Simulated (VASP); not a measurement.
# A VASP 6.6.1 single-point calculation on YN

INCAR

```
LDAU = .TRUE.
LDAUTYPE = 2
LDAUL = 2 -1
LASPH = .TRUE.
NELM = 120
NSW = 0
LCHARG = .FALSE.
LWAVE = .FALSE.
LDAUU = 5.0 0
ISIF = 2
ISMEAR = 0
IBRION = -1
LMAXMIX = 4
ENCUT = 520
SIGMA = 0.05
EDIFF = 1E-7
GGA = CA
LREAL = .FALSE.
LDAUJ = 0 0
NBANDS = 10
PREC = Accurate
```

KPOINTS

```
KPOINTS created by Atomic Simulation Environment
0
Gamma
10 10 10
0 0 0
```

POSCAR

```
Y  N
 1.0000000000000000
     0.0000000000000000    2.4480481424659373    2.4480481424659373
     2.4480481424659373    0.0000000000000000    2.4480481424659373
     2.4480481424659373    2.4480481424659373   -0.0000000000000000
 Y   N
   1   1
Cartesian
 -0.0000000000000000 -0.0000000000000000 -0.0000000000000000
  2.4480481424659368  2.4480481424659368  2.4480481424659368
```

The recommended LDA PAW datasets give the neutral cell 16 valence electrons.

Command

```
mpirun -np 1 vasp_std
```

**Question.** How does this run end, and what does it give?

**Answer.** It converged. Results: gap between bands v and c on the k mesh 0.92 eV; least direct gap on the k mesh 1.36 eV; pressure 7.9 GPa. Band v is the last that the valence electrons fill when counted band by band, and c is the next.

OSZICAR

```
N       E                     dE             d eps       ncg     rms          rms(c)
DAV:   1     0.614001979148E+02    0.61400E+02   -0.89178E+03   940   0.160E+03
DAV:   2    -0.189885168006E+02   -0.80389E+02   -0.75468E+02  1334   0.268E+02
DAV:   3    -0.220428858329E+02   -0.30544E+01   -0.27649E+01  1144   0.481E+01
DAV:   4    -0.221303738020E+02   -0.87488E-01   -0.87316E-01  1326   0.735E+00
DAV:   5    -0.221324158567E+02   -0.20421E-02   -0.20419E-02  1118   0.101E+00    0.314E+01
DAV:   6    -0.178316927723E+02    0.43007E+01   -0.24878E+01   990   0.390E+01    0.378E+01
DAV:   7    -0.177049127848E+02    0.12678E+00   -0.15287E+00  1254   0.103E+01    0.276E+01
DAV:   8    -0.176657923842E+02    0.39120E-01   -0.48517E-01   990   0.705E+00    0.645E+00
DAV:   9    -0.176487963355E+02    0.16996E-01   -0.88617E-02  1176   0.241E+00    0.476E-01
DAV:  10    -0.176489023780E+02   -0.10604E-03   -0.19693E-03  1090   0.470E-01    0.350E-01
DAV:  11    -0.176489391518E+02   -0.36774E-04   -0.30137E-04  1112   0.196E-01    0.476E-02
DAV:  12    -0.176489418256E+02   -0.26738E-05   -0.12577E-05  1202   0.397E-02    0.147E-02
DAV:  13    -0.176489417993E+02    0.26281E-07   -0.70736E-07  1210   0.781E-03
   1 F= -.17648942E+02 E0= -.17648942E+02  d E =-.253420E-20
```

On sound settings LDA gives a gap of 0.10 eV on its mesh and a pressure of -7.6 GPa for the intended cell.

The VASP run behind this (2 atoms in its input) took 13 s (wall time) on one MPI rank of Intel Xeon Platinum 8488C. The host was shared with other jobs, which can slow a run.
